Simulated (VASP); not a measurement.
Wanted: the native input for a VASP 6.6.1 run.

| Item | Value |
| --- | --- |
| Task | single point |
| Functional | PBEsol |
| Potentials or basis | VASP PAW PBE potentials, release 64 (Ta_pv) |
| Cutoff | 520 eV |
| k mesh | 6 × 6 × 2 |
| Occupations | gaussian, width 0.1 eV |
| Spin | no spin polarisation |
| Dipole correction | no |
| Further INCAR settings | ALGO = Normal; EDIFF = 1e-06; NBANDS = 30 |

The structure of Ta lies in POSCAR:

```
Ta
1.0
    3.2332056251      0.0000000000      0.0000000000
   -1.6166028125      2.8000382069      0.0000000000
    0.0000000000      0.0000000000      8.8058852390
Ta
4
Direct
    0.0000000000      0.0000000000      0.2500000000
    0.0000000000      0.0000000000      0.7500000000
    0.3333333333      0.6666666667      0.7500000000
    0.6666666667      0.3333333333      0.2500000000
```

The cell was built by a generator and needn't be a form met in nature.

The input as run:

INCAR

```
SYSTEM = Ta
ALGO = Normal
EDIFF = 1E-6
ENCUT = 520
GGA = PS
ISIF = 2
ISMEAR = 0
LASPH = .TRUE.
LCHARG = .TRUE.
LELF = .TRUE.
LREAL = .FALSE.
LVHAR = .TRUE.
LWAVE = .FALSE.
NBANDS = 30
NELM = 100
PREC = Accurate
SIGMA = 0.1
```

KPOINTS

```
k-points
0
G
  6 6 2
  0 0 0
```

Potentials or basis: VASP PAW PBE potentials, release 64 (Ta_pv).

Command:

```console
$ cat potpaw_PBE.64/Ta_pv/POTCAR > POTCAR
$ mpirun -np 1 vasp_std > vasp.out
```

Results of the run:

```json
{"Pressure": "188.7 GPa", "Band gap on the k mesh": "none (metal or under the smearing width)"}
```

Caveat: the k mesh is coarse (spacing up to 0.37 Å⁻¹), so the values aren't converged; the pressure on the cell as given is tens of GPa; the PAW data sets were made with another functional, which shifts forces and pressure a little.

It took 12 s on 1 thread of Intel(R) Xeon(R) 6975P-C (Granite Rapids), on a shared host, peak memory 0.19 GiB.
